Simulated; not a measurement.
# Forms of Si2SnSe2: one energy to predict

Computed with DFT PBE, scalar-relativistic, plane waves, PAW. All cells share a 420 eV cutoff and Γ-centred k meshes spaced at most about 0.3 Å⁻¹ (about 0.25 or finer for metals, 2π included). No spin polarisation.

All energies are static (0 K, no zero-point motion). Rows are sorted by volume; energies count from the lowest form computed. Coordination counts Se atoms around Si and Sn (those within 1.25 times the shortest such distance or 1.15 times the sum of covalent radii; a plus sign parts nearer from farther groups; the shortest distance is added where it is long for a bond). The table shows 5 of 7 forms computed.

| row | form | source | atoms | coordination | V (Å³/atom) | gap on mesh (eV) | ΔE (meV/atom) |
| --- | --- | --- | --- | --- | --- | --- | --- |
| 1 | P4/mmm | invented | 5 | Si 1+4, Sn 4 | 24.8 | 0 | 640 |
| 2 | Cmmm | invented | 5 | Si 4 from 2.8 Å, Sn 4 | 25.5 | 0 | ? |
| 3 | P-3m1 | invented | 5 | Si 1, Sn 6 | 25.8 | 0.12 | 0 |
| 4 | P6_3/mmc | invented | 10 | Si 3, Sn 6 from 3.4 Å | 26.1 | 0 | 342 |
| 5 | P4mm | invented | 5 | Si 1, Sn 4 from 3.1 Å | 28.6 | 0 | 582 |

The cell of row 2:

```
CELL_PARAMETERS angstrom
4.01045 -4.16871 0.00000
4.01045 4.16871 0.00000
0.00000 0.00000 3.80911
ATOMIC_POSITIONS crystal
Si 0.63706 0.36294 0.00000
Si 0.36294 0.63706 0.00000
Sn 0.00000 0.00000 0.00000
Se 0.28584 0.28584 0.50000
Se 0.71416 0.71416 0.50000
```

Question: How far above the lowest form does the open row lie?

Answer: 0.38 eV/atom, which puts it above row 4 and below row 5. The shortest distance is 2.29 Å (Si–Si) in row 2 and 2.33 Å (Si–Se) in the lowest form (row 3). Row 2 holds Si–Si pairs (shortest 2.29 Å); the lowest form (row 3) holds Si–Si nets (shortest 2.45 Å).

An observed structure of this formula, if there is one, may be missing.

No dispersion correction is applied, so the spacing and binding between layers, chains or molecules are poorly described (P6_3/mmc), and this can change margins and order among such cells. Kohn–Sham gaps at this level usually fall short of measured ones. Cells relaxed within their symmetry can be saddle points. Some structure types and database cells were kept out of the candidates from the start, so a known form may be missing.
